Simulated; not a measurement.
Band table of Si₂Ni (fluorite type)

```xyz
3
Lattice="0.0000 2.2962 2.2962 2.2962 0.0000 2.2962 2.2962 2.2962 0.0000" Properties=species:S:1:pos:R:3 pbc="T T T"
Ni    0.0000    0.0000    0.0000
Si    1.1481    1.1481    1.1481
Si    3.4443    3.4443    3.4443
```

The cell comes from a relaxation on PAW files under the same functional, begun from a prototype that needn't be the stable phase.

All numbers are r²SCAN results (scalar-relativistic) from the program, with a Γ-centred 11×11×11 k mesh, Fermi–Dirac smearing of 0.1 eV, no spin polarisation. Methods: LAPW: all electrons, basis error target 1 meV/atom.

This run: volume at 0.62 of the series' base cell.

Spin polarisation is left out, though a magnetic state may lie lower. The structure type is held throughout; the real material can change phase at far lower pressure.

Path points, in fractions of the reciprocal vectors: Γ (0.000, 0.000, 0.000), X (0.500, 0.000, 0.500), U (0.625, 0.250, 0.625), K (0.375, 0.375, 0.750), L (0.500, 0.500, 0.500), W (0.500, 0.250, 0.750). The distance column jumps between branches of the path. Levels in eV from the Fermi level; bands 13 to 24, counted from the lowest band of the run. The gap is zero, the pressure 229.5 GPa.

```
# k(1/Å) point b13 b14 b15 b16 b17 b18 b19 b20 b21 b22 b23 b24
0.000 Γ -20.68 -10.16 -10.16 -10.16 -8.01 -8.01 0.51 0.51 0.51 2.33 2.33 2.33
0.171 - -20.56 -10.23 -10.14 -10.14 -8.10 -7.98 -0.38 -0.38 0.30 2.08 3.33 3.33
0.342 - -20.22 -10.41 -10.06 -10.06 -8.36 -7.88 -1.70 -1.70 -0.37 1.62 2.35 4.98
0.513 - -19.64 -10.67 -9.92 -9.92 -8.79 -7.73 -2.99 -2.99 -1.66 1.00 1.19 6.70
0.684 - -18.85 -10.97 -9.70 -9.70 -9.39 -7.54 -4.18 -4.18 -3.40 0.37 0.86 6.94
0.855 - -17.86 -11.26 -10.18 -9.40 -9.40 -7.35 -5.27 -5.27 -5.05 0.06 0.62 6.94
1.026 - -16.68 -11.50 -11.21 -9.00 -9.00 -7.18 -6.32 -6.24 -6.24 -0.09 0.47 6.94
1.197 - -15.36 -12.50 -11.65 -8.49 -8.49 -7.10 -7.10 -7.07 -7.06 -0.15 0.39 6.94
1.368 X -14.03 -13.83 -11.70 -7.98 -7.98 -7.73 -7.73 -7.30 -7.03 -0.17 0.36 6.94
1.429 - -14.03 -13.81 -11.72 -8.14 -8.01 -7.73 -7.72 -7.17 -6.99 -0.13 0.38 6.89
1.489 - -14.00 -13.77 -11.78 -8.43 -8.08 -7.75 -7.70 -6.94 -6.88 -0.04 0.48 6.75
1.550 - -13.96 -13.70 -11.89 -8.74 -8.17 -7.77 -7.66 -6.72 -6.72 0.05 0.70 6.53
1.610 - -13.91 -13.61 -12.06 -9.00 -8.27 -7.81 -7.61 -6.55 -6.53 0.09 1.08 6.26
1.670 - -13.84 -13.49 -12.31 -9.20 -8.37 -7.86 -7.55 -6.42 -6.32 0.11 1.57 5.96
1.731 - -13.75 -13.35 -12.63 -9.31 -8.46 -7.92 -7.47 -6.34 -6.08 0.13 2.15 5.65
1.791 - -13.65 -13.18 -13.01 -9.35 -8.55 -7.99 -7.38 -6.29 -5.82 0.14 2.81 5.33
1.852 U -13.54 -13.44 -13.00 -9.32 -8.62 -8.06 -7.27 -6.28 -5.55 0.15 3.52 5.03
2.690 K -13.54 -13.44 -13.00 -9.32 -8.62 -8.06 -7.27 -6.28 -5.55 0.15 3.52 5.03
2.871 - -14.85 -13.12 -12.33 -8.94 -8.78 -8.35 -6.85 -6.42 -4.65 0.26 4.20 5.87
3.052 - -16.26 -12.62 -11.59 -8.83 -8.69 -8.26 -6.71 -6.27 -3.61 0.51 3.55 6.70
3.234 - -17.54 -12.06 -10.91 -9.05 -8.78 -7.52 -6.84 -5.50 -2.43 0.98 3.07 5.25
3.415 - -18.64 -11.49 -10.40 -9.40 -8.64 -7.63 -5.81 -4.53 -1.16 1.71 2.75 4.01
3.597 - -19.52 -10.97 -10.15 -9.71 -8.45 -7.86 -4.26 -3.35 0.09 2.54 2.70 3.15
3.778 - -20.16 -10.54 -10.10 -9.96 -8.24 -7.97 -2.50 -1.98 0.75 2.41 3.30 3.78
3.959 - -20.55 -10.26 -10.14 -10.11 -8.07 -8.01 -0.69 -0.49 0.62 2.35 3.10 3.27
4.141 Γ -20.68 -10.16 -10.16 -10.16 -8.01 -8.01 0.51 0.51 0.51 2.33 2.33 2.33
4.289 - -20.59 -10.23 -10.13 -10.13 -8.03 -8.03 -0.58 0.26 0.26 2.66 2.66 3.00
4.437 - -20.33 -10.45 -10.05 -10.05 -8.08 -8.08 -2.27 -0.25 -0.25 3.43 3.43 3.45
4.585 - -19.90 -10.84 -9.95 -9.95 -8.11 -8.11 -3.89 -0.85 -0.85 3.30 3.30 3.45
4.733 - -19.31 -11.42 -9.85 -9.85 -8.08 -8.08 -5.28 -1.51 -1.51 2.63 2.63 3.19
4.881 - -18.56 -12.22 -9.79 -9.79 -7.96 -7.96 -6.34 -2.19 -2.19 2.16 2.16 2.85
5.029 - -17.68 -13.22 -9.77 -9.77 -7.76 -7.76 -7.04 -2.80 -2.80 1.87 1.87 2.55
5.178 - -16.70 -14.30 -9.78 -9.78 -7.56 -7.56 -7.43 -3.25 -3.25 1.72 1.72 2.35
5.326 L -15.94 -15.11 -9.79 -9.79 -7.55 -7.48 -7.48 -3.42 -3.42 1.67 1.67 2.28
5.447 - -15.88 -15.07 -9.85 -9.76 -7.61 -7.49 -7.48 -3.64 -3.52 1.20 1.80 3.04
5.568 - -15.71 -14.96 -10.02 -9.67 -7.82 -7.51 -7.49 -4.19 -3.78 0.85 2.10 4.23
5.689 - -15.42 -14.77 -10.31 -9.56 -8.16 -7.54 -7.48 -4.85 -4.14 0.81 2.39 5.52
5.809 - -15.03 -14.50 -10.70 -9.54 -8.52 -7.57 -7.48 -5.48 -4.53 1.03 2.63 6.42
5.930 - -14.54 -14.17 -11.16 -9.91 -8.57 -7.61 -7.47 -6.04 -4.87 1.43 2.80 6.10
6.051 - -13.98 -13.78 -11.66 -10.57 -8.34 -7.63 -7.47 -6.52 -5.13 1.98 2.93 5.29
6.172 - -13.41 -13.36 -12.16 -11.26 -8.01 -7.65 -7.51 -6.91 -5.28 2.60 3.01 4.46
6.293 W -13.09 -13.09 -12.46 -11.62 -7.72 -7.66 -7.66 -7.09 -5.33 3.04 3.04 3.95
6.379 - -13.29 -12.87 -12.62 -11.42 -7.72 -7.67 -7.65 -7.09 -5.36 2.46 3.47 3.67
6.464 - -13.48 -12.89 -12.64 -11.01 -7.72 -7.70 -7.66 -7.09 -5.45 1.93 2.64 4.31
6.550 - -13.64 -13.16 -12.41 -10.51 -7.75 -7.72 -7.67 -7.09 -5.60 1.46 1.84 4.95
6.635 - -13.78 -13.40 -12.19 -9.97 -7.80 -7.72 -7.69 -7.10 -5.83 1.07 1.14 5.56
6.721 - -13.89 -13.58 -11.99 -9.41 -7.87 -7.72 -7.70 -7.10 -6.14 0.57 0.76 6.11
6.806 - -13.97 -13.72 -11.84 -8.84 -7.93 -7.72 -7.71 -7.11 -6.51 0.16 0.54 6.55
6.892 - -14.02 -13.80 -11.74 -8.30 -7.97 -7.72 -7.72 -7.15 -6.90 -0.09 0.40 6.84
6.977 X -14.03 -13.83 -11.70 -7.98 -7.98 -7.73 -7.73 -7.30 -7.03 -0.17 0.36 6.94
```

Cost: the run behind this (3 atoms in its input) took 69 s on one thread of Intel Xeon at 2.5 GHz (Skylake/Cascade Lake), with a peak memory of 0.54 GiB. Command: `dft run input.yaml --threads 1 --pin off --max-ram 3072MiB --backend cpu --events-out ev --progress --plain --runs-dir out`. The host was shared, so the time is rough. The program was a development build.
